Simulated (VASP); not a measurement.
# Zr: self-consistent run

Zr, P-3m1 (no. 164), 2 atoms in the cell. R2SCAN; PAW potentials Zr_sv (PBE set).

The cell is changed on purpose: last atom moved by 0.08 Å along z, cell strained by +1.0% along z.

What the run is for: stress.

## Input

INCAR:
```
SYSTEM = Zr
METAGGA = R2SCAN ; ISMEAR = 1
SIGMA = 0.05 ; LWAVE = .False.
LCHARG = .False. ; ISIF = 2
PREC = Accurate ; LASPH = .True.
LREAL = .False. ; ALGO = Normal
EDIFF = 1E-7 ; NELM = 120
GGA_COMPAT = .False. ; ENCUT = 600
LMIXTAU = .True. ; KPAR = 4
NBANDS = 32
```

KPOINTS:
```
Automatic mesh
0
Gamma
  15 15 9
  0 0 0
```

POSCAR:
```
Zr
1.0
    3.2320000000      0.0000000000      0.0000000000
   -1.6160000000      2.7989941050      0.0000000000
    0.0000000000      0.0000000000      5.1984700000
Zr
2
Direct
    0.6666666700      0.3333333300      0.7500000000
    0.3333333300      0.6666666700      0.2655430300
```

Commands:
```
cat potpaw_PBE.64/Zr_sv/POTCAR > POTCAR
mpirun -np 4 vasp_std > vasp.out
```

## Result

- Pressure (GPa): 0.08
- Gap on the mesh (eV): 0.000
- Fermi level (eV): 8.930

The largest force is 0.318 eV/A.

VASP 6.6.1 took 542 s on 4 cores (Intel Xeon Platinum 8259CL @ 2.50GHz (Skylake/Cascade Lake)), a shared host.
